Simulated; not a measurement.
ZnO, h-MgO type: a zone-centre phonon calculation by perturbation theory in a plane-wave code (PBEsol). Cell and atoms come from a relaxation with PBEsol.

Input (YAML):
```yaml
crystal:
  lattice:
    - [3.4099157938, 0.0, 0.0]
    - [-1.7049578969, 2.9530737022, 0.0]
    - [0.0, 0.0, 4.4886876534]
  atoms:
    - { symbol: Zn, position: [0.3333333333, 0.6666666667, 0.25] }
    - { symbol: Zn, position: [0.6666666667, 0.3333333333, 0.75] }
    - { symbol: O, position: [0.6666666667, 0.3333333333, 0.25] }
    - { symbol: O, position: [0.3333333333, 0.6666666667, 0.75] }
kpoints:
  mp_grid: { grid: [9, 9, 6] }
hamiltonian:
  xc: pbesol
scf:
  occupations: { method: fixed }
phonons:
  method: dfpt
  dielectric: true
  qpoints: [[0, 0, 0]]
  rigid_motions: translations
```

Command: `dft run input.yaml --threads 2 --pin off --max-ram 2211MiB --backend cpu --events-out ev --progress --plain --runs-dir out`.

**Question.** What does the program print?

**Answer.** The output, standing remarks left out:
```
Pseudopotential: Zn, paw, valence charge 12, recommended cutoff 420 eV (normal)
Pseudopotential: O, paw, valence charge 6, recommended cutoff 420 eV (normal)
Functional definition: PBEsol
Crystal: 4 atoms, lattice volume = 45.200 Å³
Basis set: ecut = 420 eV, 891 PW (Γ)
Bands: 22, of which v1, the nominal top of the filled ones, is band 18 counted from 1 (17 counted from 0)
Symmetry: 24 space group operations
k-points: 140 of 486 (irreducible under 2 space group operations, time reversal used)
SCF iter   1: HF=-7684.038729 eV  Δρ=1.53e-2  dr2=8.56e-2
preconditioner: auto → Resta (q_TF=auto, 2.627 Å⁻¹)  ε∞=7.8  [insulator: Δε(μ)=0.799 eV  ℏωp=33.1 eV]
SCF iter   2: HF=-7684.015833 eV  Δρ=2.06e-3  dr2=8.32e-4
SCF iter   3: HF=-7684.015813 eV  Δρ=1.04e-3  dr2=2.87e-4
SCF iter   4: HF=-7684.015825 eV  Δρ=4.90e-4  dr2=6.57e-5
SCF iter   5: HF=-7684.015782 eV  Δρ=1.10e-4  dr2=5.16e-6
SCF iter   6: HF=-7684.015785 eV  Δρ=2.30e-5  dr2=1.91e-7
SCF iter   7: HF=-7684.015786 eV  Δρ=8.30e-6  dr2=3.42e-8
SCF iter   8: HF=-7684.015786 eV  Δρ=1.66e-6  dr2=1.26e-9
SCF iter   9: HF=-7684.015786 eV  Δρ=5.33e-7  dr2=7.65e-11
SCF 1 converged in 9 iterations: F = -7684.015786 eV  dr2 = 7.65e-11
SCF 1 converged in 5 iterations: F = -7684.020030 eV  dr2 = 1.54e-8
WARN: field response: ε∞ stands inside a basis, on 12×12×8 points; the force constants stand on the 9×9×6 k-mesh, whose period is 11.09 times the interband length at k = (0.0000, 0.0000, 0.0000), direct gap 0.972 eV, under 14 […]
SCF converged after 9 iterations
Free energy (F): -7684.015786 eV
Fermi energy:    7.672870 eV
--- Per-component energies (eV) ---
  E_band       = 83.858394
  E_kinetic    = 611.337017
  E_local      = -3901.898132
  E_nonlocal   = 1339.395434
  E_hartree    = 1602.251229
  E_xc         = -415.152680
  E_vxc        = -289.771000
  E_paw        = -3896.039736
  E_vpaw       = -879.711201
  E_ewald      = -3025.578383
  E_core_change = 1.665286
--- Phonons (Γ-DFPT): 4 representative perturbations + reference, on 140 of 486 k-points ---
  Γ frequencies (cm⁻¹): -108.15 0.00 0.00 0.00 127.83 127.83 171.74 386.34 424.04 424.04 462.00 462.00
  ε∞ (high-frequency dielectric tensor):
        5.053499     0.000000     0.000000
        0.000000     5.053499     0.000000
        0.000000     0.000000     5.090565
  Born effective charges Z* (e; rows j = field, columns β = displacement):
    site 0:
         2.13060    0.00000    0.00000
         0.00000    2.13060    0.00000
         0.00000    0.00000    2.33476
    site 1:
         2.13060    0.00000    0.00000
         0.00000    2.13060    0.00000
         0.00000    0.00000    2.33476
    site 2:
        -2.13060    0.00000    0.00000
         0.00000   -2.13060    0.00000
         0.00000    0.00000   -2.33476
    site 3:
        -2.13060    0.00000    0.00000
         0.00000   -2.13060    0.00000
         0.00000    0.00000   -2.33476
  ε∞ is read to err by 2.3e-2, Z* by 2.8e-2 e
  optical modes at Γ without the LO–TO term, one row a degenerate level:
      ω (cm⁻¹)  modes    IR ((D/Å)²/amu)
       -108.15      1            19.5683
        127.83      2             0.0000
        171.74      1             0.0000
        386.34      1             0.0000
        424.04      2            32.5911
        462.00      2             0.0000
  optical modes at Γ + LO–TO along q̂ = [1.0000, 0.0000, 0.0000]:
      ω (cm⁻¹)  modes    IR ((D/Å)²/amu)
       -108.15      1            19.5683
        127.83      2             0.0000
        171.74      1             0.0000
        386.34      1             0.0000
        424.04      1            16.2956
        462.00      2             0.0000
        576.17      1            16.2956
  optical modes at Γ + LO–TO along q̂ = [0.0000, 1.0000, 0.0000]: as above
  optical modes at Γ + LO–TO along q̂ = [0.0000, 0.0000, 1.0000]:
      ω (cm⁻¹)  modes    IR ((D/Å)²/amu)
        127.83      2             0.0000
        171.74      1             0.0000
        386.34      1             0.0000
        411.94      1            19.5683
        424.04      2            32.5911
        462.00      2             0.0000
```
The trailing digits, and the zero of the energies, depend on the potentials and thresholds.

One optical level at Γ is imaginary (108i cm⁻¹, printed negative): the cell isn't a minimum and would distort. By the program's warning the force constants, and with them frequencies and ε⁰, aren't converged on this mesh. The clamped-ion dielectric constant comes out as 5.05 along x and y, 5.09 along z. Born charges, averaged over directions: Zn +2.20, O -2.20 e.

No spin polarisation. The prototype was imposed, so other structures may be more stable.

Wall time of the runs: PBE band structure (4 atoms), 10 s; PBEsol relaxation (4 atoms), 39 s; PBE relaxation (4 atoms), 2.7 min; PBEsol phonon run, 3.7 min. They ran on 2 threads (processor not recorded). Each time covers all that its run computed. The program was a development build.
